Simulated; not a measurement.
LaP in the zincblende structure, relaxed with r2SCAN, was run in a plane-wave code under altered settings. All numbers are computed, without spin polarisation but where a row says otherwise.

```
La P
1.0
     0.00000    3.31641    3.31641
     3.31641    0.00000    3.31641
     3.31641    3.31641    0.00000
La P
1 1
Direct
  0.00000 0.00000 0.00000
  0.25000 0.25000 0.25000
```

The base run's other keys:
```yaml
kpoints:
  mp_grid: { grid: [4, 4, 4] }
hamiltonian:
  xc: hse06
scf:
  occupations: { method: fixed }
  n_extra_bands: 4
```

It takes 14 iterations with 1411 plane waves at 420 eV and 8 k points, and leaves a mean stress of -0.31 GPa. The gap over this mesh is 2.107 eV.

Outcomes, with energy and stress as changes against the base:
```
                                  setting            outcome  ΔF (meV/atom)  Δ mean stress (GPa)  gap on the mesh (eV)  iterations
 PBE hybrid, exx coeff 0.3, omega 0.5 1/Å          converged              –                 +0.1                 1.777          13
         scf.exx.singularity: regularized          converged           -0.1                  0.0                 2.108          14
PBE hybrid, exx coeff 0.15, omega 0.3 1/Å          converged              –                  0.0                 1.765          14
                       basis.ecutwfc: 300  converged, warned            +33                  0.0                 2.109          15
                        basis.ecutwfc: 40  converged, warned         +33409                +17.7                 2.037          14
```
A dash marks a value that wasn't obtained or can't be compared. Stress is positive in compression.

- PBE hybrid, exx coeff 0.3, omega 0.5 1/Å. That is 30 % exact exchange, screened with ω = 0.5 1/Å, against HSE06's 25 % screened at 0.208 1/Å. The mean stress moves by +0.1 GPa and the gap on the mesh by -0.330 eV (to 1.777). Totals of different functionals aren't comparable.
- PBE hybrid, exx coeff 0.15, omega 0.3 1/Å. That is 15 % exact exchange, screened with ω = 0.3 1/Å, against HSE06's 25 % screened at 0.208 1/Å. The mean stress moves by 0.0 GPa and the gap on the mesh by -0.343 eV (to 1.765). Totals of different functionals aren't comparable.
- basis.ecutwfc: 300. 869 plane waves in place of 1411. The free energy moves by +33 meV an atom, the mean stress by 0.0 GPa and the gap on the mesh by +0.002 eV (to 2.109). The basis is too small: these are errors of the cutoff. Warned: cutoff below recommended.
- basis.ecutwfc: 40. 51 plane waves in place of 1411. The free energy moves by +33409 meV an atom, the mean stress by +17.7 GPa and the gap on the mesh by -0.070 eV (to 2.037). The basis is too small: these are errors of the cutoff. Warned: cutoff below recommended.

Within 1 meV an atom, 0.1 GPa and 0.005 eV of the base stay: scf.exx.singularity: regularized.

The runs are scalar-relativistic, without spin-orbit coupling.

The stress of a hybrid is loosely converged in these runs.

The meshes of the hybrids are coarse, so their gaps aren't converged to the digits shown.

Time and hardware: 6 timed runs behind this (inputs of 2 atoms) took 8.5 to 29 s of wall time each (median 24 s), on 4 threads (processor not recorded). Of these: HSE06 single point, 24 s. Launch command: `dft run input.yaml --threads 4 --pin off --max-ram 3686MiB --backend cpu --events-out ev --progress --plain --runs-dir out`. The program was a development build.
